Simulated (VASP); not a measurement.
# KCl: GW0, energies updated in G, by functional

KCl, Pm-3m (no. 221), 2 atoms in the cell.

| Functional | Quasiparticle gap on the mesh (eV) | Gap of the starting point on the mesh (eV) | Quasiparticle gap at the zone centre (eV) | Starting gap at the zone centre (eV) | Correction of the gap between the band edges on the mesh (eV) | Time (s) |
|---|---|---|---|---|---|---|
| LDA | 7.76 | 4.37 | 7.99 | 4.58 | 3.39 | 172 |
| PBE | 7.87 | 4.79 | 8.11 | 5.00 | 3.08 | 160 |
| PBEsol | 7.84 | 4.62 | 8.08 | 4.83 | 3.23 | 140 |
| r2SCAN | 8.17 | 5.56 | 8.41 | 5.77 | 2.61 | 154 |
| HSE06 | 8.26 | 6.14 | 8.50 | 6.36 | 2.12 | 451 |
| PBE0 | 8.42 | 6.86 | 8.67 | 7.09 | 1.56 | 436 |
| HSE03 | 8.20 | 5.87 | 8.44 | 6.09 | 2.33 | 316 |
| RPBE | 7.98 | 5.13 | 8.22 | 5.33 | 2.85 | 150 |

Limits: this is another structure than the stable one of the compound; the gaps are those between levels on the mesh, so a band edge that lies off it isn't seen.

## Input of the first row

INCAR.step1:
```
SYSTEM = KCl
PREC = Accurate
ENCUT = 300
ISMEAR = 0
SIGMA = 0.05
LASPH = .True.
LREAL = .False.
GGA = CA
ALGO = Normal
EDIFF = 1E-8
NELM = 150
LWAVE = .True.
LCHARG = .False.
KPAR = 4
```

INCAR.step2, as INCAR.step1 but for:
```
- ALGO = Normal
- NELM = 150
+ ALGO = Exact
+ NELM = 1
+ ISTART = 1
+ NBANDS = 196
+ LOPTICS = .True.
```

INCAR.step3:
```
SYSTEM = KCl
PREC = Accurate
ENCUT = 300
ISMEAR = 0
SIGMA = 0.05
LASPH = .True.
LREAL = .False.
GGA = CA
ALGO = EVGW0
NBANDS = 196
NBANDSGW = 16
ENCUTGW = 130
NOMEGA = 48
PRECFOCK = Fast
ISTART = 1
LWAVE = .False.
LCHARG = .False.
NELMGW = 4
KPAR = 4
```

KPOINTS:
```
k-points
0
Gamma
  4 4 4
```

POSCAR:
```
KCl
1.0
    3.8391960000      0.0000000000      0.0000000000
    0.0000000000      3.8391960000      0.0000000000
    0.0000000000      0.0000000000      3.8391960000
K Cl
1 1
Direct
    0.0000000000      0.0000000000      0.0000000000
    0.5000000000      0.5000000000      0.5000000000
```

Commands (each step's output is kept before the next begins):
```
cat potpaw_LDA.64/K_sv_GW/POTCAR potpaw_LDA.64/Cl_GW/POTCAR > POTCAR
cp INCAR.step1 INCAR
mpirun -np 4 vasp_std > vasp.out
cp INCAR.step2 INCAR
mpirun -np 4 vasp_std > vasp.out
cp INCAR.step3 INCAR
mpirun -np 4 vasp_std > vasp.out
```

Changes of the last row against the first:
```
(all steps)
- GGA = CA
+ GGA = RP
- cat potpaw_LDA.64/K_sv_GW/POTCAR potpaw_LDA.64/Cl_GW/POTCAR > POTCAR
+ cat potpaw_PBE.64/K_sv_GW/POTCAR potpaw_PBE.64/Cl_GW/POTCAR > POTCAR
```

VASP 6.6.1 took 172 s on 4 cores (Intel Xeon Platinum 8259CL @ 2.50GHz (Skylake/Cascade Lake)), a shared host.
